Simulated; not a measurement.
Level of theory: DFT PBE, scalar-relativistic, plane waves, PAW, and for the lanthanide a 4f-in-core norm-conserving potential. Settings: cutoff 690 eV, Γ-centred meshes spaced at most about 0.3 Å⁻¹, and about 0.25 Å⁻¹ or finer for metals (2π included), Gaussian smearing. Spin is collinear in cells that carry moments; the others ran without spin or lost their moments.

These are static total energies at zero pressure.

Two relaxed structures of Tb3InOs:

A. (parallel moments up to 1.4 μB)

```xyz
5
Lattice="5.5176 0.0000 0.0000 0.0000 5.5176 0.0000 0.0000 0.0000 5.5176" Properties=species:S:1:pos:R:3 pbc="T T T"
Tb    2.7588    0.0000    0.0000
Tb    0.0000    2.7588    0.0000
Tb    0.0000    0.0000    2.7588
In    0.0000    0.0000    0.0000
Os    2.7588    2.7588    2.7588
```

B. (no moments)

```xyz
5
Lattice="5.3614 0.0000 0.0000 0.0000 5.3614 0.0000 0.0000 0.0000 5.3614" Properties=species:S:1:pos:R:3 pbc="T T T"
Tb    0.0000    0.0000    2.6807
Tb    2.6807    0.0000    0.0000
Tb    0.0000    2.6807    0.0000
In    2.6807    2.6807    2.6807
Os    0.0000    0.0000    0.0000
```

Task: Which placement of the atoms is lower in energy, and by how much?

Result: B is lower, by 1.38 eV/atom. The two share one framework of sites and differ in which element sits where. A has the antiperovskite type, space group Pm-3m (No. 221), 33.6 Å³/atom and no gap on its mesh; B has the antiperovskite type, space group Pm-3m (No. 221), 30.8 Å³/atom and no gap. Counting all near atoms (those within 1.25 times the shortest distance at each site; a plus sign parts nearer from farther groups), A has Tb 2, In 6, Os 12+8 and B has Tb 2, In 12+8, Os 6. Their magnetic states differ too. The denser one is the lower, and pressure would at first widen the difference. Both come from invented guesses.

Spin–orbit coupling, which can matter for Os, is left out. The magnetic state reached may not be the lowest.

The lanthanide is trivalent by construction, without f bands, f moments or other valences.
